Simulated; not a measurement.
Free-standing sheet of Gd₂CCl₂:

```yaml
crystal:
  lattice:
    - [3.73440, 0.00000, 0.00000]
    - [-1.86720, 3.23408, 0.00000]
    - [0.00000, 0.00000, 36.79431]
  periodic: [true, true, false]
  atoms:
    - { symbol: Gd, position: [0.33333, 0.66667, 0.49925] }
    - { symbol: Gd, position: [0.66667, 0.33333, 0.42481] }
    - { symbol: C, position: [0.00000, 0.00000, 0.46203] }
    - { symbol: Cl, position: [0.66667, 0.33333, 0.54709] }
    - { symbol: Cl, position: [0.33333, 0.66667, 0.37697] }
```

Computed with DFT PBE+D3(BJ), scalar-relativistic, plane waves, PAW. Plane waves to 420 eV, a k mesh through Γ of 12×12×1 on the computed 5-atom cell and Gaussian smearing (0.02 eV); collinear spin with starting moments 7.6 7.6 -0.1 0.0 0.0 μB. The sheet is isolated along c (Coulomb cut-off).

Without a field its gap is 0.49 eV.

Task: An external electric field is applied along +c with the atoms held. How do the gap, the energy and the largest force respond?

Result: 
```tsv
field (V/Å)	gap	ΔE (meV/cell)	largest force (eV/Å)
-0.20	0.49 eV	-9.5	0.093
+0.10	0.49 eV	-2.4	0.047
+0.20	0.49 eV	-9.5	0.093
+0.35	0.49 eV	-29.1	0.163
```

All gaps are read on the mesh alone.

The state reached may not be the lowest one. Spin-orbit coupling is left out, which matters for the bands of heavy elements. Without a Hubbard U the f levels lie too near the Fermi level, so gaps, band edges and the localisation of f electrons are unreliable. The sheet is a generated trial structure of the M2XT2 type, which may not exist. Gaps are read on the k points sampled, so a band crossing between them can be missed. Semilocal functionals without U can misjudge the magnetic state of such a slab.

The energies follow ΔE = −p·F − ½·α·F² with |p| = 0.000 e·Å and α = 0.475 e·Å²/V a cell (6.8 Å³ as a polarisability volume), for clamped atoms. The linear term vanishes, as it must for a sheet whose faces are alike.

Wall-clock times with 5 atoms in the input: PBE+D3(BJ) single point (4 runs), 24 to 26 s each; PBE+D3(BJ) cell relaxation, 48 s. They ran on 4 threads of Intel Xeon 6975P-C (Granite Rapids). Launch command: `dft run input.yaml --threads 4 --pin off --max-ram 10240MiB --backend cpu --events-out ev --progress --plain --runs-dir out`. This isn't a like-for-like benchmark. The hosts were shared with other jobs. The program was a development build.
